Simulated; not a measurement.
**Relaxing aluminium (bcc)**

Computed with DFT, r2SCAN, plane waves (500 eV) with PAW, scalar-relativistic. (PAW data from PBE, frozen cores regenerated.)

k-point mesh 14×14×14, Fermi-Dirac smearing 0.1 eV, no spin polarisation. Cell and atoms relax.

Starting structure:

```yaml
crystal:
  lattice:
    - [-1.60708, 1.60708, 1.60708]
    - [1.60708, -1.60708, 1.60708]
    - [1.60708, 1.60708, -1.60708]
  atoms:
    - { symbol: Al, position: [0.00000, 0.00000, 0.00000] }
```

Problem. The pressure at the start is -1.7 GPa. By how much does the volume change?

Solution. From 16.60 to 16.24 Å³ per atom, -2.2 %. The final cell has a = 3.191 Å.

Problem. How much energy does the relaxation gain?

Solution. 2.0 meV per atom.

Path of the relaxation (the plane waves are chosen anew near the end, which can shift the energy a little):

```json
{"step": "0", "E − E(final) (meV/atom)": "1.99", "V (Å³/atom)": "16.602", "P (GPa)": "-1.73", "max force (eV/Å)": "0.000"}
{"step": "1", "E − E(final) (meV/atom)": "0.02", "V (Å³/atom)": "16.195", "P (GPa)": "0.23", "max force (eV/Å)": "0.000"}
{"step": "2", "E − E(final) (meV/atom)": "-0.01", "V (Å³/atom)": "16.243", "P (GPa)": "-0.01", "max force (eV/Å)": "0.000"}
{"step": "3", "E − E(final) (meV/atom)": "0.00", "V (Å³/atom)": "16.243", "P (GPa)": "-0.01", "max force (eV/Å)": "0.000"}
```

Timing: the r2SCAN relaxation behind this took 8.6 s on one thread of Intel Xeon Platinum 8259CL (Skylake/Cascade Lake). Command: `dft run input.yaml --threads 1 --pin off --max-ram 3584MiB --backend cpu --events-out ev --progress --plain --runs-dir out`. The host was shared with other jobs. The program was a development build.
